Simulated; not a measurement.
## Structure relaxation of Bi₂Te₂S

Computed with DFT PBE, scalar-relativistic, plane waves, PAW. Cutoff 420 eV, Γ-centred k mesh, Gaussian smearing, no spin polarisation in the final step.

The start puts Bi₂Te₂S on the ThCr2Si2 structure type (I4/mmm, No. 139), with S in place of Th, Bi in place of Cr, Te in place of Si, at a guessed volume.

```
Bi Te S
1.0
    -2.48373    2.48373    6.51673
     2.48373   -2.48373    6.51673
     2.48373    2.48373   -6.51673
Bi Te S
2 2 1
Direct
  0.25000 0.75000 0.50000
  0.75000 0.25000 0.50000
  0.62600 0.62600 0.00000
  0.37400 0.37400 0.00000
  0.00000 0.00000 0.00000
```

Cell and atoms relax at zero pressure; the relaxation can't lower the symmetry of the start. After a coarse first stage the cell is made exact in the group found at 0.06 Å.

The zero of energy is the elements' standard structures at the same level; no fitted shifts are applied.

Question: Which crystal results?

Answer: It keeps I4/mmm (No. 139), but not the shape of the type it started on. Conventional cell: a = 6.207 Å, c = 8.459 Å. Around Bi lie 4 Te at 3.16 Å (next S at 3.76 Å); Te is coordinated by 1 S at 2.71 Å, 1 Te at 3.05 Å and 4 Bi at 3.16 Å; S has 2 Te at 2.71 Å.

Space group I4/mmm (No. 139). a = 6.207 Å, b = 6.207 Å, c = 8.459 Å, α = 90.00°, β = 90.00°, γ = 90.00°
```
atom site symmetry x y z
  Bi    4d      -4m2  0.5000  0.0000  0.2500
  Te    4e       4mm  0.0000  0.0000  0.6800
   S    2a     4/mmm  0.0000  0.0000  0.0000
```

Question: What are its volume, energy, density and gap?

Answer: The volume per atom is 32.59 Å³. The density is 7.19 g/cm³, the energy over the elements is 0.24 eV/atom and the gap on the 8×8×8 mesh is 0 eV (a metal).

The final run used a 8×8×8 mesh on its 5-atom cell and 0.10 eV smearing. The k mesh leaves about 4 meV/atom of noise in metals. Spin–orbit coupling is left out. Symmetry constrained the relaxation, so the result can be a saddle point.

Cost: 3 runs of about 4.1 core-minutes in all, on Arm Neoverse V2 (shared hosts).